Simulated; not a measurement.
An ordered 8-atom cell of B4SbN3 on the zincblende lattice (it has left that coordination), 8 atoms and 42 valence electrons in a cell of about 88 Å³, was run 5 times, each time on 4 threads of Arm Neoverse V1, with other jobs on the host.

```
                  run  k mesh  irreducible k  cutoff (eV)  plane waves  bands  SCF iterations  wall time  peak host memory (GiB)
      relaxation, PBE   8×6×6             65          420         1771     29             309          ?                       ?
   relaxation, r2SCAN   8×4×4             35          500         2241     29              52       40 s                    0.55
           bands, PBE  10×4×4             42          420         1755     27               8      6.9 s                    0.46
 single point, r2SCAN  10×4×4             42          500         2241     27               9      9.7 s                    0.55
single point, PBE+SOC  10×4×4             42          420         1755     54              11          ?                       ?
```

Question: Estimate the missing times and memories.

Answer:
```json
{"run": "relaxation, PBE", "wall time": "2.3 min", "peak host memory (GiB)": "0.46"}
{"run": "single point, PBE+SOC", "wall time": "29 s", "peak host memory (GiB)": "0.92"}
```

Only the levels marked +SOC include spin-orbit coupling.
